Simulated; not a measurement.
The calculation used DFT PBE, scalar-relativistic, plane waves, PAW. Cutoff 420 eV, Γ-centred meshes of about 0.25 Å⁻¹ or finer for metals and 0.3 Å⁻¹ for insulators (2π included), Gaussian smearing. These runs have no spin polarisation.

Temperature and zero-point effects are left out.

Compare these two cells of CaTi2N2, each relaxed at this level.

A.

```
CELL_PARAMETERS angstrom
3.11163 0.00000 0.00000
-1.55582 2.69475 0.00000
0.00000 0.00000 7.95928
ATOMIC_POSITIONS crystal
Ca 0.33333 0.66667 0.63533
Ti 0.00000 0.00000 0.01798
Ti 0.66667 0.33333 0.30532
N 0.33333 0.66667 0.14998
N 0.00000 0.00000 0.45140
```

B.

```
CELL_PARAMETERS angstrom
-1.51175 1.51175 7.21041
1.51175 -1.51175 7.21041
1.51175 1.51175 -7.21041
ATOMIC_POSITIONS crystal
Ca 0.00000 0.00000 0.00000
Ti 0.31792 0.31792 0.00000
Ti 0.68208 0.68208 0.00000
N 0.82501 0.82501 0.00000
N 0.17499 0.17499 0.00000
```

Question: Which is lower in energy, and by how much?

Answer: B is lower, by 25 meV/atom. A has space group P3m1 (No. 156), 13.3 Å³/atom and no gap on its mesh; B has space group I4/mmm (No. 139), 13.2 Å³/atom and no gap. Counting N atoms around Ca and Ti (those within 1.25 times the shortest such distance or 1.15 times the sum of covalent radii; a slash parts the counts of unlike sites), A has Ca 3, Ti 3/6 and B has Ca 2, Ti 5. Both come from trial cells of a structure search.

The k mesh leaves some 4 meV/atom of noise in the energy of each metallic cell. Trial moments fell under 0.15 μB along the way in P3m1 and I4/mmm; another start might hold them. With atoms moved at random, A and B came back.

Wall-clock times, where recorded: PBE cell relaxation (4 runs, 5 atoms), 9 to 41 s each on one thread; PBE phonon run, 3.1 min on 3 threads. They ran on AMD EPYC 9R45 (Zen 5). Launch command of the longest: `dft run input.yaml --threads 3 --pin off --max-ram 7680MiB --backend cpu --events-out ev --progress --plain --runs-dir out`. The times give a sense of scale, and aren't a controlled comparison. The hosts were shared, so the times are rough. The program was a development build.
